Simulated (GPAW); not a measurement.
Runs of GPAW 26.7.0 on CeN. The structure is cubic, space group Fm-3m (No. 225). The conventional cell has a = 5.011 Å, b = 5.011 Å, c = 5.011 Å, α = 90.00°, β = 90.00°, γ = 90.00°. Ce (site symmetry m-3m) is surrounded by 6 N at 2.51 Å. N (site symmetry m-3m) is surrounded by 6 Ce at 2.51 Å. The cell was built by a generator and isn't the measured one.

| task | level | potentials or basis | U | cell | gap on the mesh (eV) | pressure (GPa) | moment (μB) | relaxed volume (Å³/atom) |
| --- | --- | --- | --- | --- | --- | --- | --- | --- |
| relaxation of cell and atoms | LDA | the program's PAW data sets (release 1.2.1) made for this functional, pw | - | relaxed | none | 0.1 | 0.00 | 15.26 |
| relaxation of the atoms | PBE | GPAW PAW data sets (gpaw-data 1.2.1), pw | - | atoms relaxed | none | - | 0.00 | - |
| relaxation of the atoms | PBE | GPAW PAW data sets (gpaw-data 1.2.1), pw | - | atoms relaxed from: strain = -0.01 | none | - | 0.00 | - |
| relaxation of cell and atoms | LDA+U | the program's PAW data sets (release 1.2.1) made for this functional, pw | Ce f U = 4 eV | relaxed | none | 0.0 | 0.00 | (a) |
| relaxation of cell and atoms | LDA+U | the program's PAW data sets (release 1.2.1) made for this functional, pw | Ce f U = 2 eV | relaxed | none | 0.0 | 0.00 | 15.19 |

Alike in all rows: spin collinear, ferromagnetic start; k mesh 7 × 7 × 7; cutoff (eV) 800; smearing fermi-dirac 0.05 eV.

Task: Estimate the missing entries.

Result: (a) 15.12.

Caveats: one-centre terms of the f shell are cut off; the magnetic or orbital state may not be the lowest; each step starts from the last one's moments, so a moment once lost doesn't come back; the real-space grid changes only in steps as the cell moves; spin-orbit coupling is left out, which moves the levels of the heavy elements; without U or exact exchange the f levels are misplaced, which can close gaps and shift moments and volumes (some runs); the density grid can change from cell to cell, which puts small steps into energies and stress (some runs).

A k mesh can miss the band edges, and the runs leave out spin-orbit coupling on Ce.

A gap of «none» marks a metal or a gap under the smearing width.

Wall times with 2 atoms in the input: PBE relaxation (2 runs), 45 to 75 s each; LDA cell relaxation, 85 s; LDA+U cell relaxation (2 runs), 2.3 to 3.5 min each. They ran on one thread of Arm Neoverse V2. This isn't a like-for-like benchmark. The hosts were shared, so the times are rough.
